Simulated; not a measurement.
**SnS: a single-point run**

Wanted: a converged single-point run for SnS, and a check of what comes out. The structure is shown as the input types it. The cell is built on a prototype (zincblende) and needn't be the phase found in nature.

Computed with an electronic-structure code (density functional or hybrid calculation with the settings of its input, plane waves (as first typed), unless a step's input says otherwise).

## Step 1: The structure to begin with

It takes space group F-43m (No. 216, cubic). The conventional cell has a = 6.480 Å, b = 6.480 Å, c = 6.480 Å, α = 90.00°, β = 90.00°, γ = 90.00°. Sn (site symmetry -43m) is surrounded by 4 S at 2.81 Å. S (site symmetry -43m) is surrounded by 4 Sn at 2.81 Å.

Structure file:

```
CELL_PARAMETERS angstrom
0.00000 3.24013 3.24013
3.24013 0.00000 3.24013
3.24013 3.24013 0.00000
ATOMIC_POSITIONS crystal
Sn 0.00000 0.00000 0.00000
S 0.25000 0.25000 0.25000
```

## Step 2: Input and run

input.yaml

```yaml
crystal:
  lattice:
    - [0.0, 3.240125572, 3.240125572]
    - [3.240125572, 0.0, 3.240125572]
    - [3.240125572, 3.240125572, 0.0]
  atoms:
    - { symbol: Sn, position: [0.0, 0.0, 0.0] }
    - { symbol: S, position: [0.25, 0.25, 0.25] }
kpoints:
  mp_grid: { grid: [6, 6, 6] }
hamiltonian:
  xc: pbe
scf:
  occupations: { method: fixed }
  n_extra_bands: 4
  n_bands: 12
output:
  forces: true
  stress: true
  eigenvalues: true
```

The run is started by

```bash
$ dft run input.yaml --threads 4 --pin off --max-ram 3686MiB --backend cpu --events-out ev --progress --plain --runs-dir out
```

What happens when this is run?

Nothing was computed: the input was turned down at the start. Its message: «line 16 column 3: unknown field `n_bands`, expected one of max_iter, algorithm, n_extra_bands, self_checks, convergence, ...»

The suspect setting: scf.n_bands is 12. The key belongs to a different code's input format, or to another block.

Remedy: delete scf.n_bands.

Cost: the run behind this (2 atoms in its input) lasted 0.03 s of wall time on 4 threads (processor not recorded). The program was a development build.
